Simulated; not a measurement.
input.yaml (unnamed code)

```yaml
crystal:
  lattice:
    - [0.0, 2.7627089159, 2.7627089159]
    - [2.7627089159, 0.0, 2.7627089159]
    - [2.7627089159, 2.7627089159, 0.0]
  atoms:
    - { symbol: Ca, position: [0.0, 0.0, 0.0] }
hamiltonian:
  xc: hse06
  pseudopotentials:
    kind: paw
    paw:
      Ca: "pseudopotentials/Ca.paw"
basis:
  ecutwfc: 420
  fft_grid_basis: typed
kpoints:
  mp_grid: { grid: [5, 5, 5], shift: [0, 0, 0] }
magnetization:
  spin_polarized: false
scf:
  occupations: { method: fermi_dirac, width: 0.1 }
```

Output

```
Engine: dft, x86_64-unknown-linux-gnu
Pseudopotentials: kind: paw
Pseudopotential: Ca, paw, valence charge 10, recommended cutoff 420 eV (normal) 
Functional definition: HSE06
  parameter a = 0.25
  parameter omega = 0.11/bohr
  exchange = pbe_x - a*pbe_x_sr(omega) + a*exact_x_sr(omega)
  correlation = pbe_c
Crystal: 1 atoms, lattice volume = 42.173 Å³
Basis set: ecut = 420 eV, 869 PW (Γ)
Bands: 9, of which v1, the nominal top of the filled ones, is band 5 counted from 1 (4 counted from 0)
Symmetry: 48 space group operations
Space group: Fm-3m (ITA 225), of the structure as read, at distance tolerance 3.5e-5 Å
k-points: 10 of 125
Non-local potential: Ca, projectors of the file, l = 0: 3, l = 1: 2, l = 2: 2
PAW form: soft (Blöchl's): semilocal exchange-correlation on the pseudo side does not see the compensation charge
PAW frozen core: Ca, regenerated for the run's functional, and the local potential with it (the file was generated under x = pbe(κ = 0.804, μ = 0.2195149727645171), c = pbe(β = 0.06672455060314922))
PAW one-centre angular grid: Ca, 110 points (default); XC on 64 Gauss nodes
Initial density: superposition of atomic densities (neutral atoms: chi_scale 0, normalization atom), corrected by the library's trained network
Initial wavefunctions: pseudopotential atomic-orbital guess
Functional: x = pbe(κ = 0.804, μ = 0.2195149727645171), c = pbe(β = 0.06672455060314922), warm-up for x = pbe(κ = 0.804, μ = 0.2195149727645171) + 0.25 (exact − pbe) at short range (hse, ω = 0.20786987370883472 Å⁻¹), c = pbe(β = 0.06672455060314922); HSE06 as pw.x's `hse` composes it (authors' and Libxc's form: `xc: wpbeh`)
SCF iter   1: F=—  HF=-1816.875922 eV  |F-HF|=—  |Δ(HF+E_count)|=         —  Δρ=6.34e-4  dr2=7.95e-5  ethr=1.77e-3  ⟨swp⟩=10.7  Hψ=518  notcnv=0
SCF iter   2: F=—  HF=-1816.876257 eV  |F-HF|=—  |Δ(HF+E_count)|=   3.35e-4  Δρ=3.59e-4  dr2=2.87e-5  ethr=7.95e-7  ⟨swp⟩=4.3  Hψ=253  notcnv=0
iter 3 solved again at ethr=1.50e-8 eV; its pass at ethr=2.87e-7 eV (dr2=1.50e-6 eV) is discarded
SCF iter   3: F=—  HF=-1816.876327 eV  |F-HF|=—  |Δ(HF+E_count)|=   6.96e-5  Δρ=9.72e-5  dr2=1.57e-6  ethr=1.50e-8  ⟨swp⟩=3.5  Hψ=384  notcnv=0
SCF iter   4: F=—  HF=-1816.876326 eV  |F-HF|=—  |Δ(HF+E_count)|=   3.16e-7  Δρ=1.28e-5  dr2=5.26e-8  ethr=1.50e-8  ⟨swp⟩=3.5  Hψ=193  notcnv=0
SCF iter   5: F=—  HF=-1816.876327 eV  |F-HF|=—  |Δ(HF+E_count)|=   3.39e-8  Δρ=4.15e-6  dr2=2.94e-9  ethr=5.26e-10  ⟨swp⟩=4.1  Hψ=195  notcnv=0
SCF iter   6: F=-1816.876327 eV  HF=-1816.876327 eV  |F-HF|=1.27e-10  |Δ(HF+E_count)|=   1.39e-9  Δρ=1.30e-6  dr2=2.55e-10  ethr=2.94e-11  ⟨swp⟩=3.5  Hψ=179  notcnv=0
SCF 1 converged in 6 iterations: F = -1816.876327 eV  dr2 = 2.55e-10
Initial density: handed on by an earlier stage of this run
Initial wavefunctions: those handed on with the density
Functional: x = pbe(κ = 0.804, μ = 0.2195149727645171) + 0.25 (exact − pbe) at short range (hse, ω = 0.20786987370883472 Å⁻¹), c = pbe(β = 0.06672455060314922); HSE06 as pw.x's `hse` composes it (authors' and Libxc's form: `xc: wpbeh`)
Exchange kernel: α = 0.2500, screened, ω = 0.2079 Å⁻¹, Wigner–Seitz truncation, v(0) = 1043.2460 eV·Å³, q-mesh 5×5×5, nearest image of the exchange supercell L = 19.54 Å, pair-density grid 15×15×15, without the augmentation charges, whose exchange is taken in its separable form by FFT convolution over the k-point mesh (sized by the pseudopotential files, 24×24×24 at the most), smooth part of the exact exchange by density-matrix convolution
Frozen-core exchange: fock
iter 1 solved again at ethr=1.84e-5 eV; its pass at ethr=1.00e-1 eV (dr2=1.84e-3 eV) is discarded
SCF iter   1: F=—  HF=-1817.624117 eV  |F-HF|=—  |Δ(HF+E_count)|=         —  Δρ=2.62e-3  dr2=6.15e-3  ethr=1.84e-5  ⟨swp⟩=5.5  Hψ=504  notcnv=0
eigensolver tolerance schedule calibrated: the retry pair's looser diagonalisation under-reported the residual by θ = 0.67 (0.18/decade); ethr = c·dr2/N_el runs at the constant in force after the calibration composes with the one it found (an armed cap, an earlier calibration), c = 3.1e-2
SCF iter   2: F=—  HF=-1817.621304 eV  |F-HF|=—  |Δ(HF+E_count)|=   2.81e-3  Δρ=1.04e-3  dr2=1.17e-3  ethr=1.73e-5  ⟨swp⟩=3.5  Hψ=278  notcnv=0
SCF iter   3: F=—  HF=-1817.627531 eV  |F-HF|=—  |Δ(HF+E_count)|=   6.23e-3  Δρ=5.99e-4  dr2=2.57e-4  ethr=1.80e-6  ⟨swp⟩=4.2  Hψ=243  notcnv=0
SCF iter   4: F=—  HF=-1817.627428 eV  |F-HF|=—  |Δ(HF+E_count)|=   1.03e-4  Δρ=1.52e-4  dr2=3.19e-5  ethr=7.54e-7  ⟨swp⟩=3.5  Hψ=191  notcnv=0
SCF iter   5: F=-1817.627652 eV  HF=-1817.627654 eV  |F-HF|=1.93e-6  |Δ(HF+E_count)|=   2.26e-4  Δρ=8.18e-5  dr2=4.21e-6  ethr=2.35e-8  ⟨swp⟩=4.3  Hψ=282  notcnv=0
SCF 2 stopped early in 5 iterations: F = -1817.627652 eV  dr2 = 4.21e-6
hybrid outer 1: dexx = +8.051e-3 eV, tail = 1.93e-5 eV
Exchange kernel: α = 0.2500, screened, ω = 0.2079 Å⁻¹, Wigner–Seitz truncation, v(0) = 1043.2460 eV·Å³, q-mesh 5×5×5, nearest image of the exchange supercell L = 19.54 Å, pair-density grid 15×15×15, without the augmentation charges, whose exchange is taken in its separable form by FFT convolution over the k-point mesh (sized by the pseudopotential files, 24×24×24 at the most), smooth part of the exact exchange by density-matrix convolution
Frozen-core exchange: fock
SCF iter   1: F=—  HF=-1817.627644 eV  |F-HF|=—  |Δ(HF+E_count)|=         —  Δρ=3.03e-5  dr2=3.64e-7  ethr=9.66e-7  ⟨swp⟩=3.8  Hψ=222  notcnv=0
SCF iter   2: F=—  HF=-1817.627644 eV  |F-HF|=—  |Δ(HF+E_count)|=   2.40e-7  Δρ=1.17e-5  dr2=1.22e-7  ethr=3.40e-9  ⟨swp⟩=4.2  Hψ=214  notcnv=0
SCF iter   3: F=-1817.627645 eV  HF=-1817.627645 eV  |F-HF|=3.17e-8  |Δ(HF+E_count)|=   4.23e-7  Δρ=6.83e-6  dr2=3.92e-8  ethr=5.13e-10  ⟨swp⟩=4.5  Hψ=259  notcnv=0
SCF 3 converged in 3 iterations: F = -1817.627645 eV  dr2 = 3.92e-8
hybrid outer 2: dexx = +5.872e-7 eV, tail = 8.51e-8 eV, Δε = 5.15e-3 eV (about 5.13e-4 eV left of the loop's levels)
hybrid SCF converged: 2 outer / 8 inner (+6 warm-up), last move |dexx| = 5.87e-7 eV, tail = 8.51e-8 eV
Stability not checked: this state was not tested for a lower state beside it, because the functional holds exact exchange (a hybrid, or Hartree-Fock), whose exchange loop this test does not read (fock_operator; see scf.lower_state_search)
Free energy (F): -1817.627645 eV
Frozen-core exchange: fock
Harris-Foulkes:  -1817.627645 eV  (|F-HF|=3.17e-8)
Internal energy: -1817.591190 eV  (E = F + TS)
E sigma→0 (E₀):  -1817.609417 eV
Entropy (-TS):   -0.036455 eV (-36.455 meV/atom)
Fermi energy:    5.037075 eV
--- Per-component energies (eV) ---
  E_band       = -195.353561
  E_kinetic    = 275.223135
  E_local      = -845.986835  (includes V_loc(G=0)·N_el)
  E_nonlocal   = 63.227074
  E_hartree    = 282.352999
  E_xc         = -108.599745
  E_vxc        = -134.233446  (∫ρ·V_xc dr)
  E_exx        = -27.794950  (= α·E_x^exact, valence–valence)
  E_paw        = -858.436239  (= ΣΔE_a)
  E_vpaw       = -62.693879  (= ΣTr[D̂ρ^β])
  E_aug_tail   = -0.000006  (compensation charges beyond the density's cutoff)
  E_ewald      = -597.424398
  E_core_change = -0.152225  (= ΣΔE_core)
  E_smearing   = -0.036455  (= −TS)
  E_closure    = -0.000000  (closes the sum)
  Σ components = -1817.627645   (vs F -1817.627645, Δ=0.00e0)
--- Band table (eV; the first three rows and the last of 10) ---
  k-point 0: bands = ["-40.6703", "-20.0878", "-20.0878", "-20.0878", "0.1651", "8.2361", "8.2361", "8.2361"]
  k-point 1: bands = ["-40.6654", "-20.1396", "-20.0946", "-20.0946", "0.9450", "7.4009", "8.3931", "8.3931"]
  k-point 2: bands = ["-40.6575", "-20.2211", "-20.1056", "-20.1056", "3.0092", "5.5785", "8.1384", "8.1384"]
  k-point 9: bands = ["-40.6529", "-20.1969", "-20.1623", "-20.1313", "4.4948", "6.1332", "6.3437", "8.6221"]
  guard bands above this table: 1 of the run's 9 bands, where the rule asks 2: the bands that hold charge and the lowest empty level above them stay in the table. The solve was not asked for them (output.publish_guard_bands: true or output.eigenvalues: true publishes all)
```

Timing: the unnamed-code run behind this took 2 s of wall time on 4 threads (processor not recorded). The unnamed code was a development build.
